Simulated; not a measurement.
# GdCl3 (BiF3-type structure)

The computed numbers are results of PBE, scalar-relativistic (collinear spin) in a plane-wave PAW code at 420 eV, Γ-centred 10×10×10 mesh, 0.05 eV Gaussian smearing; PAW files: the program's generated set soft_2.

```
CELL_PARAMETERS angstrom
0.00000 3.49229 3.49229
3.49229 0.00000 3.49229
3.49229 3.49229 0.00000
ATOMIC_POSITIONS crystal
Gd 0.00000 0.00000 0.00000
Cl 0.50000 0.50000 0.50000
Cl 0.25000 0.25000 0.25000
Cl 0.75000 0.75000 0.75000
```

The start was a prototype's sites filled with these elements. The Crystallography Open Database lists the compound in space group P63/m, so this is a trial structure.

Magnetic state: ferromagnetic, site spin moments Gd 6.88 μB.

Elastic constants come from the stress of slightly strained cells with relaxed atoms, in GPa, Voigt order xx, yy, zz, yz, xz, xy in the Cartesian frame of the vectors above.

```
53.8 63.3 63.3  0.0  0.0  0.0
63.3 53.8 63.3  0.0  0.0  0.0
63.3 63.3 53.8  0.0  0.0  0.0
 0.0  0.0  0.0 18.7  0.0  0.0
 0.0  0.0  0.0  0.0 18.7  0.0
 0.0  0.0  0.0  0.0  0.0 18.7
```

Q: Is the crystal mechanically stable, and what are its polycrystalline moduli?

A: Unstable: the tensor has an eigenvalue of -9.5 GPa, so some strain lowers the energy and averaged moduli mean nothing. This holds for the static lattice at 0 K; thermal motion can hold such a phase at higher temperature.

It ran for 3.1 min on 2 threads of Arm Neoverse V2 (shared host), peak memory 0.86 GiB.

 Spin–orbit coupling, which matters for such heavy elements, is left out. Site moments are of spin, integrated over atomic spheres. The moments were started parallel, and the real magnetic order may be another.
